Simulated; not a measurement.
Two free-standing sheets computed with an electronic-structure code: TiO₂ (1T monolayer, relaxed with r2SCAN, a = 2.973 Å); WSi₂N₄ (MoSi2N4-type monolayer, relaxed with r2SCAN, a = 2.896 Å). These are one-electron levels of isolated sheets against the vacuum level; interface dipoles and quasiparticle corrections are left out. Computed values alone, no measurements; non-magnetic cells, some hypothetical.

```csv
level,TiO2 valence top (eV),TiO2 conduction bottom (eV),WSi2N4 valence top (eV),WSi2N4 conduction bottom (eV)
PBE,-8.28,-5.50,-5.04,-2.92
r2SCAN,-8.68,-5.54,-5.17,-2.95
HSE06,-9.43,-5.08,-5.53,-2.83
PBE0,-9.83,-4.72,-5.88,-2.50
```

Question: Work out the band offsets of the pair with HSE06.

Answer: Valence offset: -5.53 − (-9.43) = 3.90 eV, with WSi₂N₄ on top. Conduction offset: |-5.08 − (-2.83)| = 2.25 eV, with TiO₂ lower.

Question: Which type of alignment is that, and where do carriers collect?

Answer: Type II: holes collect in WSi₂N₄ and electrons in TiO₂, across an interlayer gap of -5.08 − (-5.53) = 0.45 eV. The levels disagree: PBE type III, r2SCAN type III, HSE06 type II, PBE0 type II.

Question: What is the lattice mismatch?

Answer: (2.896 − 2.973)/2.973 = -2.6 %, so a stack forms a moiré pattern or strains both layers.

Question: Do the edges of WSi₂N₄ straddle the water redox levels at pH 0, −4.44 and −5.67 eV?

Answer: The conduction bottom, -2.83 eV, lies 1.61 eV above H⁺/H₂, and the valence top, -5.53 eV, 0.14 eV above O₂/H₂O: too close to call, since an edge lies within 0.15 eV of a redox level.

Spin-orbit coupling is left out, which matters wherever the heavy atoms make up the band edges.

Where an edge lies off the special points, it is a point of the mesh or the k point where a search put PBE's edge or least direct gap, reused for the other functionals, whose own edges may lie a little apart; PBE's own value is read along its path and can be a few hundredths of an eV high.

The meshes of the hybrids are coarse, so their gaps aren't converged to the digits shown.

For some runs the program warns that the potential is rough where the density is thin, which bears on empty states near the vacuum.

Timing: 12 timed runs behind this (inputs of 3 to 7 atoms) took 3.7 to 58 s of wall time each (median 18 s), on 2 to 4 threads of AMD EPYC 7R13 (Zen 3) or Arm Neoverse V2, plus one NVIDIA H100 GPU for 4 of the runs. Among them: PBE band structure (2 runs), 3.7 to 7.3 s each on 2 to 4 threads; HSE06 single point (2 runs), 22 to 58 s each on 2 to 4 threads, plus one NVIDIA H100 GPU for one of the runs. Launch command of the longest: `dft run input.yaml --threads 4 --pin off --max-ram 5529MiB --backend cpu --events-out ev --progress --plain --runs-dir out`. The times give a sense of scale, and aren't a controlled comparison. The hosts were shared, so the times are rough. The program was a development build.
